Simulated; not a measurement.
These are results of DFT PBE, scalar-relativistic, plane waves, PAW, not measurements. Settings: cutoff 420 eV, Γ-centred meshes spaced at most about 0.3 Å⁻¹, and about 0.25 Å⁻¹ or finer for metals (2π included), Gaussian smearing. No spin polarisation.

These are static total energies at zero pressure.

Task: Which of these relaxed structures of Sn2H3Br is the lowest in energy?
1.

Space group Pm (No. 6). a = 5.809 Å, b = 4.806 Å, c = 6.130 Å, α = 90.00°, β = 90.55°, γ = 90.00°
```
atom  site  symmetry       x       y       z
  Sn    1a         m  0.0335  0.0000  0.9449
  Sn    1b         m  0.2837  0.5000  0.0096
   H    1a         m  0.8171  0.0000  0.1363
   H    1a         m  0.9095  0.0000  0.6882
   H    1b         m  0.5588  0.5000  0.9036
  Br    1b         m  0.3864  0.5000  0.4184
```

2.

Space group P-3m1 (No. 164). a = 5.262 Å, b = 5.262 Å, c = 5.400 Å, α = 90.00°, β = 90.00°, γ = 120.00°
```csv
atom,site,symmetry,x,y,z
Sn,2d,3m.,0.6667,0.3333,0.7689
H,3e,.2/m.,0.5000,0.0000,0.0000
Br,1b,-3m.,0.0000,0.0000,0.5000
```

3.

Space group P3m1 (No. 156). a = 4.820 Å, b = 4.820 Å, c = 9.396 Å, α = 90.00°, β = 90.00°, γ = 120.00°
```
atom  site  symmetry       x       y       z
  Sn    1c       3m. 0.6667  0.3333  0.1121
  Sn    1b       3m. 0.3333  0.6667  0.0317
   H    1c       3m. 0.6667  0.3333  0.2978
   H    1a       3m. 0.0000  0.0000  0.4478
   H    1a       3m. 0.0000  0.0000  0.5277
  Br    1b       3m. 0.3333  0.6667  0.7628
```

4.

Space group Pmm2 (No. 25). a = 3.505 Å, b = 4.023 Å, c = 11.046 Å, α = 90.00°, β = 90.00°, γ = 90.00°
```tsv
atom	site	symmetry	x	y	z
Sn	1c	mm2	0.5000	0.0000	0.2385
Sn	1a	mm2	0.0000	0.0000	0.4786
H	1b	mm2	0.0000	0.5000	0.9663
H	1b	mm2	0.0000	0.5000	0.8983
H	1d	mm2	0.5000	0.5000	0.3023
Br	1d	mm2	0.5000	0.5000	0.6160
```

Result: 3. The next of these, cell 2, lies 91 meV/atom higher. Counting Br or H atoms around Sn (for each partner element, those within 1.25 times its shortest distance or 1.15 times the sum of covalent radii, where it is the nearest in units of that sum or under 1.3; a slash parts the counts of unlike sites): cell 3 has Sn 1; cell 2 has Sn 3; cell 1 has Sn 2; cell 4 has Sn 2/4. Cell 3 holds H–H pairs as short as in free H₂ molecules (shortest 0.75 Å); cell 4 holds H–H pairs as short as in free H₂ molecules (shortest 0.75 Å) (bonds between like non-metal atoms; other contacts aren't counted). All come from invented guesses.

For metals, differences of a few meV/atom aren't resolved. No dispersion correction is applied, so the spacing and binding between layers, chains or molecules are poorly described (P3m1, P-3m1, Pm, Pmm2), and this can change margins and order among such cells. With hydrogen, zero-point motion can shift such differences by 10 meV/atom or more. Cells relaxed within their symmetry can be saddle points. Some structure types and database cells were kept out of the candidates from the start, so a known form may be missing.
